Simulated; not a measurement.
**6 guesses for CsSi2N3 and where they end**

Method: DFT PBE, scalar-relativistic, plane waves, PAW. All cells share a 420 eV cutoff and Γ-centred k meshes spaced at most about 0.3 Å⁻¹ (about 0.25 or finer for metals, 2π included). Collinear spin in cells that started with moments and kept them past the coarse steps, no spin elsewhere.

Each guess was relaxed in cell and atoms at zero pressure, within the symmetry of its start. All energies are static (0 K, no zero-point motion). Coordination counts N atoms around Cs and Si (those within 1.25 times the shortest such distance or 1.15 times the sum of covalent radii; a plus sign parts nearer from farther groups; the shortest distance is added where it is long for a bond; a slash parts the counts of unlike sites).

```tsv
guess	made from	start group	V start (Å³/atom)	end group	V end (Å³/atom)	coordination at the end	gap on mesh (eV)	largest moment (μB)	E over the lowest end (meV/atom)
1	Li3GdBi2 type	P-3m1	21.2	?	?	?	?	?	?
2	ErGa2Cu3 type	Cmmm	17.2	Cmmm	17.3	Cs 6, Si 4	0	1.8	1257
3	random cell	P-6m2	22.0	P-6m2	33.9	Cs 6, Si 3/6 from 2.8 Å	0	-	1336
4	NdAl3Ni2 type	P6/mmm	19.4	P6/mmm	11.7	Cs 12, Si 6	0	-	842
5	random cell	I4/mmm	22.1	I4/mmm	28.9	Cs 6, Si 2	0	2.3	1344
6	random cell	P-3m1	22.3	P-3m1	13.6	Cs 6, Si 1+3	0	-	0
```

Guess 1 as it starts:

Space group P-3m1 (No. 164). a = 4.532 Å, b = 4.532 Å, c = 7.145 Å, α = 90.00°, β = 90.00°, γ = 120.00°
| atom | site | symmetry | x | y | z |
| --- | --- | --- | --- | --- | --- |
| Cs | 1a | -3m. | 0.0000 | 0.0000 | 0.0000 |
| Si | 2d | 3m. | 0.6667 | 0.3333 | 0.2483 |
| N | 1b | -3m. | 0.0000 | 0.0000 | 0.5000 |
| N | 2d | 3m. | 0.6667 | 0.3333 | 0.6493 |

Question: Fill in the missing row: what does this guess relax into, and where does it rank?

Answer: It ends in space group P-3m1 (No. 164), with a = 2.964 Å, c = 9.168 Å, 11.6 Å³/atom and a gap of 0.53 eV, without spin. It lies 114 meV/atom over the lowest end, above guess 6 and below guess 4. Counting N atoms around Cs and Si, this end has Cs 6, Si 3+3 and the lowest (guess 6) has Cs 6, Si 1+3.

```
Cs Si N
1.0
     2.96419    0.00000    0.00000
    -1.48210    2.56707    0.00000
     0.00000    0.00000    9.16825
Cs Si N
1 2 3
Direct
  0.00000 0.00000 0.00000
  0.66667 0.33333 0.35782
  0.33333 0.66667 0.64218
  0.00000 0.00000 0.50000
  0.66667 0.33333 0.72718
  0.33333 0.66667 0.27282
```

Formation energies are uncorrected and refer to the elements' standard structures at the same level (N₂ as a molecule).

Question: Is the lowest end bound against the elements?

Answer: Yes: its formation energy is −0.21 eV/atom. It lies below the elements, which doesn't yet make it stable against other compounds or structures.

For metals, differences of a few meV/atom aren't resolved. Kohn–Sham gaps at this level usually fall short of measured ones. A magnetic state wasn't ruled out in cells without spin, among them P-3m1 at 13.6 Å³/atom, P-3m1 at 11.6 Å³/atom, P6/mmm, P-6m2. Another magnetic order may lie lower. Cells relaxed within their symmetry can be saddle points. A lower structure may well exist outside this small set. Some candidate types were left out of the draw beforehand, so a known form may be missing.

Cost: 6 of the runs behind this (PBE cell relaxation; inputs of 6 atoms) took 59 s to 5.8 min of wall time each (median 77 s), on one thread of Arm Neoverse V1. Launch command: `dft run input.yaml --threads 1 --pin off --max-ram 2560MiB --backend cpu --events-out ev --progress --plain --runs-dir out`. The hosts were shared with other jobs. The program was a development build.
